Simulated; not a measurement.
Level of theory: DFT PBE, scalar-relativistic, plane waves, PAW. All cells share a 420 eV cutoff and Γ-centred k meshes spaced at most about 0.3 Å⁻¹ (about 0.25 or finer for metals, 2π included). No spin polarisation.

All energies are static (0 K, no zero-point motion).

Two relaxed structures of Al4Sn3:

A.

```yaml
crystal:
  lattice:
    - [5.72480, 0.00000, 0.00000]
    - [-2.86240, 4.95783, 0.00000]
    - [0.00000, 0.00000, 5.56131]
  atoms:
    - { symbol: Al, position: [0.50000, 0.00000, 0.50000] }
    - { symbol: Al, position: [0.00000, 0.50000, 0.50000] }
    - { symbol: Al, position: [0.50000, 0.50000, 0.50000] }
    - { symbol: Al, position: [0.00000, 0.00000, 0.00000] }
    - { symbol: Sn, position: [0.33333, 0.66667, 0.00000] }
    - { symbol: Sn, position: [0.66667, 0.33333, 0.00000] }
    - { symbol: Sn, position: [0.00000, 0.00000, 0.50000] }
```

B.

```yaml
crystal:
  lattice:
    - [-2.69054, 2.69054, 5.65156]
    - [2.69054, -2.69054, 5.65156]
    - [2.69054, 2.69054, -5.65156]
  atoms:
    - { symbol: Al, position: [0.00000, 0.50000, 0.50000] }
    - { symbol: Al, position: [0.12234, 0.12234, 0.00000] }
    - { symbol: Al, position: [0.50000, 0.00000, 0.50000] }
    - { symbol: Al, position: [0.87766, 0.87766, 0.00000] }
    - { symbol: Sn, position: [0.25000, 0.75000, 0.50000] }
    - { symbol: Sn, position: [0.50000, 0.50000, 0.00000] }
    - { symbol: Sn, position: [0.75000, 0.25000, 0.50000] }
```

Question: Which form is favoured at zero pressure, and by what margin per atom?

Answer: A is lower, by 12 meV/atom. A has space group P6/mmm (No. 191), 22.5 Å³/atom and no gap on its mesh; B has space group I4/mmm (No. 139), 23.4 Å³/atom and no gap. Counting all near atoms (those within 1.25 times the shortest distance at each site; a plus sign parts nearer from farther groups; a slash parts the counts of unlike sites), A has Al 2+6/6+4, Sn 8/12 and B has Al 8/9, Sn 4/6. The denser one is the lower, and pressure would at first widen the difference. Even the lower one lies +0.21 eV/atom against the reference forms of the elements (uncorrected), so neither is stable at this level. Both come from invented guesses. The lowest form computed isn't among them: it has Al and Sn ordered on fcc sites, space group R-3m (No. 166), 22.2 Å³/atom and lies 63 meV/atom below the best shown.

For metals, differences of a few meV/atom aren't resolved. Cells relaxed within their symmetry can be saddle points. Some structure types and database cells were kept out of the candidates from the start, so a known form may be missing.
